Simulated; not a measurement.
input.yaml

```yaml
crystal:
  lattice:
    - [0.0, 2.5175938043, 2.5175938043]
    - [2.5175938043, 0.0, 2.5175938043]
    - [2.5175938043, 2.5175938043, 0.0]
  atoms:
    - { symbol: Pb, position: [0.0, 0.0, 0.0] }
hamiltonian:
  xc: pbe
  pseudopotentials:
    kind: paw
    paw:
      Pb: "pseudopotentials/Pb.paw"
basis:
  ecutwfc: 420
  fft_grid_basis: typed
kpoints:
  mp_grid: { grid: [6, 6, 6], shift: [0, 0, 0] }
magnetization:
  spin_polarized: false
scf:
  occupations: { method: fermi_dirac, width: 0.1 }
```

Output

```
Engine: dft, aarch64-unknown-linux-gnu
Pseudopotentials: kind: paw
Pseudopotential: Pb, paw, valence charge 14, recommended cutoff 420 eV (normal) 
Functional definition: PBE
  parameter kappa = 0.804
  parameter beta = 0.06672455060314922
  exchange = pbe_x(kappa = kappa, mu = beta*pi^2/3)
  correlation = pbe_c(beta = beta)
Crystal: 1 atoms, lattice volume = 31.914 Å³
Basis set: ecut = 420 eV, 609 PW (Γ)
Bands: 11, of which v1, the nominal top of the filled ones, is band 7 counted from 1 (6 counted from 0)
Symmetry: 48 space group operations
Space group: Fm-3m (ITA 225), of the structure as read, at distance tolerance 3.2e-5 Å
k-points: 16 of 216
Non-local potential: Pb, projectors of the file, l = 0: 2, l = 1: 2, l = 2: 2, l = 3: 2
PAW form: soft (Blöchl's): semilocal exchange-correlation on the pseudo side does not see the compensation charge
PAW one-centre angular grid: Pb, 590 points (default); XC on 64 Gauss nodes
Initial density: superposition of atomic densities (neutral atoms: chi_scale 0, normalization atom), corrected by the library's trained network
Initial wavefunctions: pseudopotential atomic-orbital guess
Functional: x = pbe(κ = 0.804, μ = 0.2195149727645171), c = pbe(β = 0.06672455060314922)
SCF iter   1: F=—  HF=-11906.342449 eV  |F-HF|=—  |Δ(HF+E_count)|=         —  Δρ=1.39e-3  dr2=8.16e-4  ethr=1.77e-3  ⟨swp⟩=5.5  Hψ=1135  notcnv=0
SCF iter   2: F=—  HF=-11906.341980 eV  |F-HF|=—  |Δ(HF+E_count)|=   4.69e-4  Δρ=1.01e-3  dr2=3.71e-4  ethr=5.83e-6  ⟨swp⟩=2.3  Hψ=397  notcnv=0
SCF iter   3: F=—  HF=-11906.342038 eV  |F-HF|=—  |Δ(HF+E_count)|=   5.77e-5  Δρ=4.55e-4  dr2=8.59e-5  ethr=2.65e-6  ⟨swp⟩=2.0  Hψ=282  notcnv=0
SCF iter   4: F=—  HF=-11906.342001 eV  |F-HF|=—  |Δ(HF+E_count)|=   3.63e-5  Δρ=1.25e-4  dr2=6.20e-6  ethr=6.14e-7  ⟨swp⟩=2.9  Hψ=330  notcnv=0
iter 5 did not close the SCF: its close was put off for the readings that it lacked (scf_convergence_deferred on its scf_iter line)
SCF iter   5: F=-11906.342000 eV  HF=-11906.342000 eV  |F-HF|=6.73e-8  |Δ(HF+E_count)|=   1.67e-6  Δρ=1.42e-5  dr2=6.95e-8  ethr=4.43e-8  ⟨swp⟩=2.0  Hψ=283  notcnv=0
SCF iter   6: F=-11906.342000 eV  HF=-11906.342000 eV  |F-HF|=3.15e-9  |Δ(HF+E_count)|=   2.59e-8  Δρ=2.39e-6  dr2=2.63e-9  ethr=4.96e-10  ⟨swp⟩=1.0  Hψ=524  notcnv=0
SCF 1 converged in 6 iterations: F = -11906.342000 eV  dr2 = 2.63e-9
SCF converged after 6 iterations
Free energy (F): -11906.342000 eV
Harris-Foulkes:  -11906.342000 eV  (|F-HF|=3.15e-9)
Internal energy: -11906.303619 eV  (E = F + TS)
E sigma→0 (E₀):  -11906.322809 eV
Entropy (-TS):   -0.038381 eV (-38.381 meV/atom)
Fermi energy:    10.347360 eV
--- Per-component energies (eV) ---
  E_band       = -46.131950
  E_kinetic    = 288.626149
  E_local      = -1049.348393  (includes V_loc(G=0)·N_el)
  E_nonlocal   = 349.466050
  E_hartree    = 415.872077
  E_xc         = -220.701845
  E_vxc        = -132.360868  (∫ρ·V_xc dr)
  E_paw        = -10405.261000  (= ΣΔE_a)
  E_vpaw       = -334.261131  (= ΣTr[D̂ρ^β])
  E_aug_tail   = 0.000046  (compensation charges beyond the density's cutoff)
  E_ewald      = -1284.956703
  E_smearing   = -0.038381  (= −TS)
  E_closure    = -0.000000  (closes the sum)
  Σ components = -11906.342000   (vs F -11906.342000, Δ=0.00e0)
```

Timing: the run behind this took 0.43 s of wall time on 4 threads (processor not recorded). The program was a development build.
